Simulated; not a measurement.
From LaPb$_{3}$ to ThPb₃

```xyz
4
Lattice="4.8979 0.0000 0.0000 0.0000 4.8979 0.0000 0.0000 0.0000 4.8979" Properties=species:S:1:pos:R:3 pbc="T T T"
La    0.0000    0.0000    0.0000
Pb    0.0000    2.4489    2.4489
Pb    2.4489    0.0000    2.4489
Pb    2.4489    2.4489    0.0000
```

All energies were calculated with an electronic-structure code (PBE; 420 eV; 7×7×7 Γ-centred mesh; fermi-dirac occupations of width 0.100 eV). Spin: none. Single points at fixed atoms.

Now every La is replaced by Th on the same fractional sites, and the cell goes from 29.37 to 29.87 Å³ an atom (a = 4.926 Å, b = 4.926 Å, c = 4.926 Å, α = 90.00°, β = 90.00°, γ = 90.00°; 7×7×7 Γ-centred mesh, fermi-dirac occupations of width 0.100 eV).

Q: Give the results for both cells and read them.

A: The runs give:

```csv
quantity,LaPb$_{3}$,ThPb₃
pressure (GPa),2.6,-0.1
formation energy (eV/atom),-0.442,-0.231
```

Mean Bader charges in e: La +1.21 becomes Th +1.36; Pb -0.40 → -0.45. Th is more electronegative than La (Pauling 1.30 against 1.10) and has 1 outer electron more; its site ends 0.16 e more positive; the Pb atoms balance it. Neither shows a clear gap on its mesh. At these unrelaxed cells the formation energy of LaPb$_{3}$ is the lower, by 0.21 eV an atom.

Origins: LaPb3, a known structure type with other elements put in, at an estimated volume; ThPb3, a known structure type with other elements put in, at an estimated volume. An invented cell need not be a known compound.

Caveats: atoms and cells are not relaxed; pressure is positive in compression; a dash marks a value that doesn't apply or isn't given.

Timing: of two timed runs behind this (inputs of 4 atoms), the shorter needed 16 s of wall time and the longer 25 s, on one thread (processor not recorded). The program was a development build.
